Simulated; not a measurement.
# Notes on Ba3In2Br2O5

```xyz
12
Lattice="0.0838 4.1948 0.0149 4.2178 0.0838 0.0490 2.0019 2.0939 -12.6764" Properties=species:S:1:pos:R:3 pbc="T T T"
Ba    2.1009    2.2282    0.0145
Ba    2.0576    2.1372   -3.9635
Ba    4.2829    4.3129   -8.7076
In    2.0824    2.1186  -10.6663
In    4.3234    4.2613   -1.9016
Br    1.9986    2.0845   -7.4714
Br    4.2073    4.2526   -5.1481
O     2.0768    4.2185  -10.4552
O     4.1143    2.2077  -10.3919
O     4.2575    2.3104   -2.2222
O     2.1965    4.2362   -2.2501
O     4.1782    0.0949    0.0402
```

The numbers come from plane-wave PAW DFT: r2SCAN, no spin polarisation, 500 eV, 4×4×2 (shifted by 0.5, 0.5, 0.5 steps) k points, fermi-dirac occupations (width 0.1 eV). Nothing was relaxed.

Question: What is the character of the valence top and the conduction bottom?

Answer: Within 0.7 eV of the edges, the states project mainly on O p (90 %) below the gap and on In s (43 %) and O s (14 %) above it.

Question: Which atom feels the largest force, and which way?

Answer: The largest is on In5: 2.87 eV/Å, components (-0.44, 2.27, -1.70). It makes 125° with the line to a nearest neighbour, O12 at 1.96 Å.

Question: What do density and ELF say about some of the short contacts?

Answer: In–O at 1.96 Å: least valence density 0.76 e/Å³ and ELF 0.16 there. Ba–O at 2.63 Å: least valence density 0.26 e/Å³ and ELF 0.13 there, a closed-shell (ionic or weak) contact. Br–Ba at 3.15 Å: least valence density 0.17 e/Å³ and ELF 0.11 there, a closed-shell (ionic or weak) contact. These are pseudo-fields; inside the PAW spheres they differ from the all-electron ones.

Question: Is it stable against the elements?

Answer: -2.35 eV an atom against the elements' usual phases (free molecules for gases, crystals otherwise, with no correction for O₂ or N₂), so it is bound against them; other compounds may still compete. Relaxing would lower it.

Question: What does the stress say?

Answer: The pressure is 6.7 GPa (compression positive), so with the atoms held at these fractions the cell would first expand; the forces are large, so a full relaxation may end otherwise. The principal stresses 3.6, 6.5, 10.0 GPa differ, so its shape would change too.

Question: What is the band gap?

Answer: The gap on the k mesh is 3.22 eV; the mesh may miss the band edges, so the true gap of this level can be smaller.

Question: Give the Bader charges.

Answer: Bader charges in e: Ba +1.51 to +1.58, In +1.90, Br -0.76, O -1.38. In the mean In gives up most and O takes most.

Origin: a known structure type with other elements, at an estimated volume, so it need not be a known compound. Caveats: an odd or shifted mesh can miss the band edges, so this level's true gap may be smaller; atoms or cell far from equilibrium.

The run behind this (12 atoms in its input) needed 3 min on one thread (processor not recorded). The program was a development build.
